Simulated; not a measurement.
input.yaml

```yaml
crystal:
  lattice:
    - [2.9134844215, 0.0, 0.0]
    - [0.0, 2.9134844215, 0.0]
    - [0.0, 0.0, 2.9134844215]
  atoms:
    - { symbol: Zr, position: [0.0, 0.0, 0.0] }
hamiltonian:
  xc: pbe
  pseudopotentials:
    kind: paw
    paw:
      Zr: "pseudopotentials/Zr.paw"
basis:
  ecutwfc: 420
  fft_grid_basis: typed
kpoints:
  mp_grid: { grid: [18, 18, 18], shift: [0, 0, 0] }
magnetization:
  spin_polarized: false
scf:
  occupations: { method: fermi_dirac, width: 0.1 }
output:
  stress: true
```

and its output:

```
Engine: dft, x86_64-unknown-linux-gnu
Pseudopotentials: kind: paw
Pseudopotential: Zr, paw, valence charge 12, recommended cutoff 420 eV (normal) 
Functional definition: PBE
  parameter kappa = 0.804
  parameter beta = 0.06672455060314922
  exchange = pbe_x(kappa = kappa, mu = beta*pi^2/3)
  correlation = pbe_c(beta = beta)
Crystal: 1 atoms, lattice volume = 24.731 Å³
Basis set: ecut = 420 eV, 461 PW (Γ)
Bands: 10, of which v1, the nominal top of the filled ones, is band 6 counted from 1 (5 counted from 0)
Symmetry: 48 space group operations
Space group: Pm-3m (ITA 221), of the structure as read, at distance tolerance 2.9e-5 Å
k-points: 220 of 5832
Non-local potential: Zr, projectors of the file, l = 0: 3, l = 1: 2, l = 2: 2, l = 3: 2
PAW form: soft (Blöchl's): semilocal exchange-correlation on the pseudo side does not see the compensation charge
PAW one-centre angular grid: Zr, 590 points (default); XC on 64 Gauss nodes
Initial density: superposition of atomic densities (neutral atoms: chi_scale 0, normalization atom), corrected by the library's trained network
Initial wavefunctions: pseudopotential atomic-orbital guess
Functional: x = pbe(κ = 0.804, μ = 0.2195149727645171), c = pbe(β = 0.06672455060314922)
SCF iter   1: F=—  HF=-4182.988670 eV  |F-HF|=—  |Δ(HF+E_count)|=         —  Δρ=4.18e-3  dr2=6.63e-3  ethr=1.77e-3  ⟨swp⟩=5.0  Hψ=12353  notcnv=0
SCF iter   2: F=—  HF=-4182.986959 eV  |F-HF|=—  |Δ(HF+E_count)|=   1.71e-3  Δρ=2.47e-3  dr2=2.35e-3  ethr=5.53e-5  ⟨swp⟩=1.0  Hψ=3960  notcnv=0
SCF iter   3: F=—  HF=-4182.986460 eV  |F-HF|=—  |Δ(HF+E_count)|=   4.99e-4  Δρ=2.50e-4  dr2=1.09e-5  ethr=1.96e-5  ⟨swp⟩=2.2  Hψ=2868  notcnv=0
SCF iter   4: F=—  HF=-4182.986463 eV  |F-HF|=—  |Δ(HF+E_count)|=   2.56e-6  Δρ=6.23e-5  dr2=4.07e-7  ethr=9.08e-8  ⟨swp⟩=2.3  Hψ=3457  notcnv=0
iter 5 did not close the SCF: its close was put off for the readings that it lacked (scf_convergence_deferred on its scf_iter line)
SCF iter   5: F=-4182.986463 eV  HF=-4182.986463 eV  |F-HF|=3.94e-9  |Δ(HF+E_count)|=   1.34e-7  Δρ=1.53e-5  dr2=2.40e-8  ethr=3.39e-9  ⟨swp⟩=2.0  Hψ=3550  notcnv=0
SCF iter   6: F=-4182.986463 eV  HF=-4182.986463 eV  |F-HF|=8.09e-11  |Δ(HF+E_count)|=   1.90e-9  Δρ=9.67e-7  dr2=1.65e-10  ethr=2.00e-10  ⟨swp⟩=2.0  Hψ=6911  notcnv=0
SCF 1 converged in 6 iterations: F = -4182.986463 eV  dr2 = 1.65e-10
SCF converged after 6 iterations
Free energy (F): -4182.986463 eV
Harris-Foulkes:  -4182.986463 eV  (|F-HF|=8.09e-11)
Internal energy: -4182.928341 eV  (E = F + TS)
E sigma→0 (E₀):  -4182.957402 eV
Entropy (-TS):   -0.058121 eV (-58.121 meV/atom)
Fermi energy:    12.735100 eV
--- Per-component energies (eV) ---
  E_band       = -108.879634
  E_kinetic    = 333.486217
  E_local      = -693.295246  (includes V_loc(G=0)·N_el)
  E_nonlocal   = 82.240861
  E_hartree    = 220.086943
  E_xc         = -161.134449
  E_vxc        = -190.294463  (∫ρ·V_xc dr)
  E_paw        = -2954.649630  (= ΣΔE_a)
  E_vpaw       = -81.190599  (= ΣTr[D̂ρ^β])
  E_aug_tail   = 0.000025  (compensation charges beyond the density's cutoff)
  E_ewald      = -1009.663062
  E_smearing   = -0.058121  (= −TS)
  E_closure    = 0.000000  (closes the sum)
  Σ components = -4182.986463   (vs F -4182.986463, Δ=0.00e0)
--- Stress (GPa, compression-positive) ---
        0.182908       0.000000       0.000000
        0.000000       0.182908       0.000000
        0.000000       0.000000       0.182908
  P = ⅓ Tr σ = 0.1829 GPa (1.829 kbar)
```

The PBE equation of state behind this took 6 s of wall time on one thread (processor not recorded). The program was a development build.
